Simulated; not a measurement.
# Relaxing Cs2P3

The calculation used DFT PBE, scalar-relativistic, plane waves, PAW. Cutoff 420 eV, Γ-centred k mesh, Gaussian smearing, no spin polarisation in the final step.

The start puts Cs2P3 on the sites of a reported Th3Ga2 cell (P4/mbm, No. 127), with Cs in place of Ga, P in place of Th, at a guessed volume.

```xyz
10
Lattice="8.8463 0.0000 0.0000 0.0000 8.8463 0.0000 0.0000 0.0000 4.6708" Properties=species:S:1:pos:R:3 pbc="T T T"
Cs    3.3855    7.8086    0.0000
Cs    1.0377    3.3855    0.0000
Cs    5.4608    1.0377    0.0000
Cs    7.8086    5.4608    0.0000
P     0.0000    0.0000    0.0000
P     4.4231    4.4231    0.0000
P     1.5640    5.9871    2.3354
P     2.8591    1.5640    2.3354
P     7.2822    2.8591    2.3354
P     5.9871    7.2822    2.3354
```

Cell and atoms relax at zero pressure; the relaxation can't lower the symmetry of the start. After a coarse first stage the cell is made exact in the group found at 0.06 Å.

Energies over the elements count from the elements' standard structures at the same level, with no empirical corrections.

(1) What does it relax into?

(2) What are its volume, energy, density and gap?

Answers

(1) It keeps P4/mbm (No. 127), but not the shape of the type it started on. Conventional cell: a = 10.160 Å, c = 3.786 Å. Cs is coordinated by 8 P at 3.61–3.79 Å and 2 Cs at 3.79 Å; around P on Wyckoff site a (2 atoms of the primitive cell) lie 4 Cs at 3.62 Å and 2 P at 3.79 Å; P on Wyckoff site h (4 atoms of the primitive cell) is coordinated by 1 P at 1.96 Å.

```
Cs P
1.0
    10.15966    0.00000    0.00000
     0.00000   10.15966    0.00000
     0.00000    0.00000    3.78572
Cs P
4 6
Cartesian
  2.8641 7.9439 0.0000
  2.2158 2.8641 0.0000
  7.2956 2.2158 0.0000
  7.9439 7.2956 0.0000
  0.0000 0.0000 0.0000
  5.0798 5.0798 0.0000
  0.6944 5.7743 1.8929
  4.3854 0.6944 1.8929
  9.4652 4.3854 1.8929
  5.7743 9.4652 1.8929
```

(2) The volume per atom is 39.08 Å³ and the density is 3.05 g/cm³. The energy over the elements is 0.25 eV/atom and the gap on the 4×4×10 mesh is 0 eV (a metal).

The final run used a 4×4×10 mesh on its 10-atom cell and 0.10 eV smearing. The k mesh leaves about 4 meV/atom of noise in metals. A structure relaxed within its symmetry needn't be a true minimum. The steps took roughly 12 core-minutes in all.